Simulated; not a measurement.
## Is this MgTe₂ stable against decomposition?

Level of theory: DFT PBE, scalar-relativistic, plane waves, PAW. All cells share a 420 eV cutoff and Γ-centred k meshes spaced at most about 0.3 Å⁻¹ (2π included). No spin polarisation.

Energies over the elements count from the elements' standard structures at the same level, with no fitted energy shifts.

Temperature and zero-point effects are left out. Spin–orbit coupling, which can matter for Te, is left out. The reference form of Te is held partly by dispersion forces, which this level lacks.

The competitors are the elements and 3 reference phases of this chemical system (from databases or known types: Mg5Te, MgTe, MgTe2), relaxed at the same level; other known phases may be missing.

The candidate was reached from: random cell.

```cif
data_structure
_symmetry_space_group_name_H-M 'Pa-3'
_symmetry_Int_Tables_number 205
_cell_length_a 7.1089
_cell_length_b 7.1089
_cell_length_c 7.1089
_cell_angle_alpha 90.000
_cell_angle_beta 90.000
_cell_angle_gamma 90.000
_cell_volume 359.25
loop_
_atom_site_label
_atom_site_type_symbol
_atom_site_symmetry_multiplicity
_atom_site_Wyckoff_symbol
_atom_site_fract_x
_atom_site_fract_y
_atom_site_fract_z
_atom_site_occupancy
Mg1 Mg 4 a 0.00000 0.00000 0.00000 1
Te1 Te 8 c 0.38672 0.38672 0.38672 1
```

Question: Where does it stand against these competitors?

Answer: Too close to call. Its formation energy is -0.582 eV/atom. The lowest competing mixture at this composition is this:

```json
{"phase": "Te", "space group": "-", "source": "element", "share of atoms": "0.3333", "ΔE_f (eV/atom)": "0.000"}
{"phase": "MgTe", "space group": "P6_3mc (No. 186)", "source": "Materials Project", "share of atoms": "0.6667", "ΔE_f (eV/atom)": "-0.883"}
```

The mixture lies at -0.589 eV/atom, and the candidate lies level with it within the noise. The same end was reached from a cell as deposited in COD. It has the pyrite type. It holds Te–Te pairs (shortest 2.79 Å).
